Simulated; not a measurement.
CrF2:

```
Cr F
1.0
     2.68209   -1.64417    0.00000
     2.68209    1.64417    0.00000
    -0.00264    0.00000    3.78231
Cr F
1 2
Cartesian
  0.0000 0.0000 0.0000
  3.6893 0.0000 1.0927
  1.6723 0.0000 2.6896
```

The cell comes from a database or a generator and needn't be the stable form of this composition.

Program: an electronic-structure code. Alike in all runs: task single point; potentials or basis built-in PAW; spin collinear, ferromagnetic start; cell as given; k mesh 7 × 7 × 5; cutoff (eV) 420; smearing gaussian 0.05 eV. Hardware: 2 threads of Arm Neoverse N1, with other jobs on the host.

Question: Order these runs on this cell by their wall time, lowest first.
A. level PBE+U; U Cr d U = 6 eV
B. level PBE+U; U Cr d U = 2 eV
C. level PBEsol+U; U Cr d U = 2 eV; fixed moment (μB) 2

Answer: B (11 s), A (31 s), C (150 s).

Caveats: the magnetic or orbital state may not be the lowest; a cell with one magnetic atom can't hold antiferromagnetic order, which such compounds often take; the total moment is fixed, so each spin has its own Fermi level (some runs).
